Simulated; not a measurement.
Cs2SnH6O12 — quadrupolar parameters

The cell is a diffraction structure from the COD, ions relaxed with PBE at fixed cell.

```yaml
crystal:
  lattice:
    - [7.55750, 0.00000, 0.00000]
    - [-3.77875, 6.54499, 0.00000]
    - [0.00000, 0.00000, 5.10500]
  atoms:
    - { symbol: Cs, position: [0.66667, 0.33333, 0.61178] }
    - { symbol: Cs, position: [0.33333, 0.66667, 0.38822] }
    - { symbol: Sn, position: [0.00000, 0.00000, 0.50000] }
    - { symbol: H, position: [0.29782, 0.02697, 0.99951] }
    - { symbol: H, position: [0.97303, 0.27085, 0.99951] }
    - { symbol: H, position: [0.72915, 0.70218, 0.99951] }
    - { symbol: H, position: [0.70218, 0.97303, 0.00049] }
    - { symbol: H, position: [0.02697, 0.72915, 0.00049] }
    - { symbol: H, position: [0.27085, 0.29782, 0.00049] }
    - { symbol: O, position: [0.26346, 0.18810, 0.27053] }
    - { symbol: O, position: [0.81190, 0.07536, 0.27053] }
    - { symbol: O, position: [0.92464, 0.73654, 0.27053] }
    - { symbol: O, position: [0.73654, 0.81190, 0.72947] }
    - { symbol: O, position: [0.18810, 0.92464, 0.72947] }
    - { symbol: O, position: [0.07536, 0.26346, 0.72947] }
    - { symbol: O, position: [0.36278, 0.07543, 0.17848] }
    - { symbol: O, position: [0.92457, 0.28734, 0.17848] }
    - { symbol: O, position: [0.71266, 0.63722, 0.17848] }
    - { symbol: O, position: [0.63722, 0.92457, 0.82152] }
    - { symbol: O, position: [0.07543, 0.71266, 0.82152] }
    - { symbol: O, position: [0.28734, 0.36278, 0.82152] }
```

Atom numbers follow the list; atoms alike are taken as one site, whose name carries the number of the first.

All values are calculated (DFT, r2SCAN, plane waves and PAW, scalar-relativistic, 500 eV cutoff, Γ-centred 5×5×6 k-points, Fermi–Dirac smearing 0.05 eV), not measured.

Conventions: |V_zz| ≥ |V_yy| ≥ |V_xx|, η = (V_xx − V_yy)/V_zz, C_Q = eQV_zz/h. Directions are in the Cartesian axes of the cell vectors above, for the atom listed; none is given where the gradient is under 0.02 or η is above 0.95.

**Question.** Which values are expected at the nuclei?

**Answer.** 

| site | first atom | first shell | V_zz (10²¹ V/m²) | η | direction of V_zz (x, y, z) |
| --- | --- | --- | --- | --- | --- |
| Cs | 1 | 15 O at 3.08–3.60 Å | 0.78 | 0.00 | 0.00 0.00 1.00 |
| Sn | 3 | 6 O at 2.13 Å | -0.73 | 0.00 | 0.00 0.00 1.00 |
| H | 4 | 1 O at 1.01 Å; also 2 O at 1.60–1.94 Å | 2.24 | 0.27 | 0.30 0.32 0.90 |
| O10 | 10 | 1 O at 1.47 Å, 1 Sn at 2.13 Å; also 2 H at 1.60–1.94 Å, 1 Cs at 3.19 Å | 28.7 | 0.42 | 0.82 -0.46 -0.35 |
| O16 | 16 | 1 H at 1.01 Å, 1 O at 1.47 Å, angle 102°; also 1 Sn at 3.00 Å, 2 Cs at 3.08–3.17 Å | 28.1 | 0.70 | 0.74 -0.50 -0.44 |

An axis of threefold or higher order runs through Cs and Sn, so V_zz lies along it and η is zero. The structure holds O–O bonds (1.47 Å). At H V_zz points along its bond to O (within 1°). At O10 V_zz points along the shorter of its two bonds, to O (within 4°). At O16 V_zz points along the longer of its two bonds, to O (within 8°).

The largest force is 0.4 eV/Å, so the atoms aren't at the calculated equilibrium and relaxing them would move these values. Without spin–orbit coupling (the program notes it for Cs and Sn) the gradients can shift by some per cent, and by up to a factor of two, as the program warns. With these PAW files V_zz is typically within 2 to 3 % of all-electron values, but misses above 10 % occur on Sn. The entry's hydrogen positions were far off; the other atoms hardly move on relaxation.

Hardware: 1 thread of Arm Neoverse V2 (aarch64; 8 cores open to the job, memory cap 3.0 GiB, no GPU), a shared host with a load of 0.6 a core. Wall time 80 s, CPU time 80 s, peak memory 1.4 GiB.
